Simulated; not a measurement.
The system is PdAu.

```
Pd Au
1.0
     0.00000    2.43460    2.43460
     2.43460    0.00000    2.43460
     2.43460    2.43460    0.00000
Pd Au
1 1
Direct
  0.00000 0.00000 0.00000
  0.50000 0.50000 0.50000
```

The cell was built by a generator and needn't be a form met in nature.

```yaml
Program: an electronic-structure code
Task: relaxation of cell and atoms
Functional: PBEsol
Potentials_or_basis: built-in PAW
Cutoff: "420 eV (not typed: the program's choice for these potentials)"
k_mesh: 9 × 9 × 9
Occupations: fermi-dirac, width 0.05 eV
Spin: no spin polarisation
```

At the start: volume 14.43 Å³/atom.

Task: How do energy, volume and symmetry change on relaxing?

Result: It ends after 8 steps and the volume is 18.20 Å³/atom (+26.2 %); space group Fm-3m (No. 225, to 0.05 Å).

The path:
| step | energy change (eV) | largest force (eV/Å) | volume (Å³) |
| --- | --- | --- | --- |
| 1 | 0.0000 | 0.0000 | 28.86 |
| 2 | -0.9752 | 0.0000 | 33.29 |
| 3 | -1.0959 | 0.0000 | 35.21 |
| 4 | -1.1113 | 0.0000 | 36.43 |
| 5 | -1.1116 | 0.0000 | 36.29 |
| 6 | -1.1187 | 0.0000 | 36.29 |
| 7 | -1.1188 | 0.0000 | 36.41 |
| 8 | -1.1189 | 0.0000 | 36.41 |

Final structure:
```
Pd Au
1.0
     0.00000    2.63062    2.63062
     2.63062    0.00000    2.63062
     2.63062    2.63062    0.00000
Pd Au
1 1
Direct
  0.00000 0.00000 0.00000
  0.50000 0.50000 0.50000
```

Caveat: the volume moved by over 15 %; the plane-wave basis is chosen anew once the cell has moved, so the energies of steps on either side of that aren't comparable; the PAW data sets come from PBE, with cores solved anew for the run's functional, which leaves a small shift of forces and pressure.

Time and hardware: the PBEsol cell relaxation behind this (2 atoms in its input) took 4.7 s of wall time on 2 threads of Intel Xeon Platinum 8488C (Sapphire Rapids), with a peak memory of 0.4 GiB. Launch command: `dft run input.yaml --threads 2 --pin off --max-ram 5632MiB --backend cpu --events-out ev --progress --plain --runs-dir out`. The host was shared, so the time is rough. The program was a development build.
